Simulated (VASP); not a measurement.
A run of VASP 6.6.1:

POSCAR

```
SnGe
1.0
    3.5625219062      0.0000000000      0.0000000000
    0.0000000000      3.5625219062      0.0000000000
    0.0000000000      0.0000000000      3.5625219062
Sn Ge
1 1
Direct
    0.0000000000      0.0000000000      0.0000000000
    0.5000000000      0.5000000000      0.5000000000
```

Contents of INCAR.step1:

```
SYSTEM = SnGe
PREC = Accurate ; ENCUT = 520
EDIFF = 1E-5 ; ISMEAR = -1
SIGMA = 0.02 ; LREAL = .False.
LASPH = .True. ; NELM = 60
ALGO = Normal ; ISIF = 2
LWAVE = .True. ; GGA = PE
NBANDS = 21
```

File INCAR.step2:

```
SYSTEM = SnGe
PREC = Accurate ; ENCUT = 520
EDIFF = 1E-6 ; ISMEAR = -1
SIGMA = 0.02 ; LREAL = .False.
LASPH = .True. ; NELM = 60
ALGO = Normal ; ISIF = 2
LWAVE = .False. ; LCHARG = .True.
GGA = PE ; LHFCALC = .True.
HFSCREEN = 0.2079 ; PRECFOCK = Normal
LELF = .True. ; LVHAR = .True.
ISTART = 1 ; NBANDS = 21
```

File KPOINTS:

```
Automatic mesh
0
Gamma
  4 4 4
  0 0 0
```

Potentials or basis: VASP PAW PBE potentials, release 64 (Sn_d, Ge_d).

Launch:

```bash
$ cat potpaw_PBE.64/Sn_d/POTCAR potpaw_PBE.64/Ge_d/POTCAR > POTCAR
$ cp INCAR.step1 INCAR
$ mpirun -np 1 vasp_std > vasp.out
$ cp INCAR.step2 INCAR
$ mpirun -np 1 vasp_std > vasp.out
```

Hardware: 1 thread of Intel(R) Xeon(R) Platinum 8488C (Sapphire Rapids), with other jobs on the host.

Task: Estimate the wall time of this run.

Result: Wall time 12 min on 1 thread of Intel(R) Xeon(R) Platinum 8488C (Sapphire Rapids), with other jobs on the host, peak memory 0.26 GiB. Counts: scf iterations 9, k points 10.
